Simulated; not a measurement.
A crystal relaxed with r2SCAN in a PAW code has space group P-3m1 (No. 164) and a = 4.570 Å, c = 7.240 Å.

| atom | site | x | y | z |
| --- | --- | --- | --- | --- |
| Mg | 1a | 0.0000 | 0.0000 | 0.0000 |
| Mg | 2d | 0.3333 | 0.6667 | 0.6337 |
| Xx | 2d | 0.3333 | 0.6667 | 0.2288 |

r2SCAN gives an indirect gap of 0.59 eV, from Γ to k = (0, 0.419, 0.344); the least direct gap is 1.77 eV at M. A second conduction valley, at K, lies only 7 meV higher, so their order isn't settled. The HSE06 gap is indirect, 0.60 eV (Γ to k = (0, 0.419, 0.344)), below the direct gap of 1.77 eV at Γ. The PBE0 gap is indirect, 1.18 eV (Γ to k = (0, 0.419, 0.344)), below the direct gap of 2.38 eV at Γ. Meshes: r2SCAN 6×6×4, HSE06 6×6×2, PBE0 6×6×2.

Problem. Which element is Xx?
A. As
B. Nb
C. Bi
D. Sb

Solution. D. Xx is Sb: MgMg2Sb2 built on the CaAl2Si2 prototype. Around Mg lie 6 Sb at 3.12 Å; around Mg lie 4 Sb at 2.82–2.93 Å; around Sb lie 7 Mg at 2.82–3.12 Å.

Note: simulated data, non-magnetic, for a generated structure that need not be the stable one.

No spin-orbit coupling is included; it can move band edges with weight on the heavy atoms by tenths of an eV.

Where an edge lies off the special points, it is a point of the mesh or the k point where a search put PBE's edge or least direct gap, reused for the other functionals, whose own edges may lie a little apart.

Coordinates of k points refer to the reciprocal vectors of the primitive cell of the runs.

The meshes of the hybrids are coarse, so their gaps aren't converged to the digits shown.

Timing: 7 timed runs behind this (inputs of 5 atoms) took 2.2 to 81 s of wall time each (median 11 s), on 4 threads of Arm Neoverse V1. For example: PBE band structure, 5 s; r2SCAN single point, 5.3 s; PBE relaxation, 11 s; r2SCAN relaxation, 18 s; PBE0 single point, 77 s; HSE06 single point, 81 s. This isn't a like-for-like benchmark. The hosts were shared, so the times are rough. The program was a development build.
